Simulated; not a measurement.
Structure: WSSe as a Janus 2H monolayer, at its r2SCAN minimum. In-plane lattice: a = 3.247 Å, b = 3.247 Å, γ = 120.0°; thickness between the outer nuclei 3.22 Å. Around W lie 3 S at 2.42 Å and 3 Se at 2.53 Å; around S lie 3 W at 2.42 Å; around Se lie 3 W at 2.53 Å.

4 runs of a PAW code on this cell differ in the functional (and in the settings that go with it). Levels are in eV from each run's valence top; v1 is the last filled band, c1 the first empty one.

Run A, mean stress -3.9 N/m (compression positive):
```tsv
point	v5	v3	v1	c1	c2	c3
Γ	-2.72	-1.30	-0.01	2.95	2.95	3.21
M	-4.19	-2.03	-0.85	2.61	2.97	3.83
K	-4.37	-3.19	0.00	1.67	3.14	3.81
```

Run B, mean stress 0.0 N/m (compression positive):
```tsv
point	v5	v3	v1	c1	c2	c3
Γ	-2.90	-1.41	0.00	3.12	3.12	3.35
M	-4.43	-2.22	-0.94	2.78	3.15	4.20
K	-4.58	-3.40	0.00	1.79	3.39	4.04
```

Run C, mean stress -1.8 N/m (compression positive):
```tsv
point	v5	v3	v1	c1	c2	c3
Γ	-3.17	-1.51	-0.05	3.63	3.63	3.88
M	-4.85	-2.45	-1.10	3.29	3.68	4.66
K	-4.97	-3.71	0.00	2.15	3.90	4.60
```

Run D, mean stress +1.8 N/m (compression positive):
```tsv
point	v5	v3	v1	c1	c2	c3
Γ	-4.74	-2.33	-0.53	7.22	8.01	8.14
M	-7.00	-3.95	-1.98	8.28	8.53	9.90
K	-6.92	-5.47	0.00	6.15	9.01	9.89
```

Task: Match the runs to LDA, r2SCAN, HSE06, Hartree-Fock.

Result: A is LDA, B is r2SCAN, C is HSE06, D is Hartree-Fock. In order of the gap: LDA 1.67, r2SCAN 1.79, HSE06 2.15, Hartree-Fock 6.15 eV. The stress vanishes for r2SCAN, which relaxed the cell.

Note: simulated data, non-magnetic, for a generated structure that need not be the stable one.

No spin-orbit coupling is included; it can move band edges with weight on the heavy atoms by tenths of an eV.

The program warns that its thresholds are loose for a hybrid's stress.

The meshes of the hybrids are coarse, so their gaps aren't converged to the digits shown.

Cost: 7 timed runs behind this (inputs of 3 atoms) took 7.8 to 37 s of wall time each (median 16 s), on 2 threads of AMD EPYC 7R13 (Zen 3), plus one NVIDIA H100 GPU for 4 of the runs. For example: LDA single point, 7.8 s on 2 threads; r2SCAN relaxation, 13 s on one NVIDIA H100 GPU, with 2 threads; r2SCAN single point, 24 s on 2 threads; HSE06 single point, 37 s on one NVIDIA H100 GPU, with 2 threads. Each time covers all that its run computed. The hosts were shared with other jobs. The program was a development build.
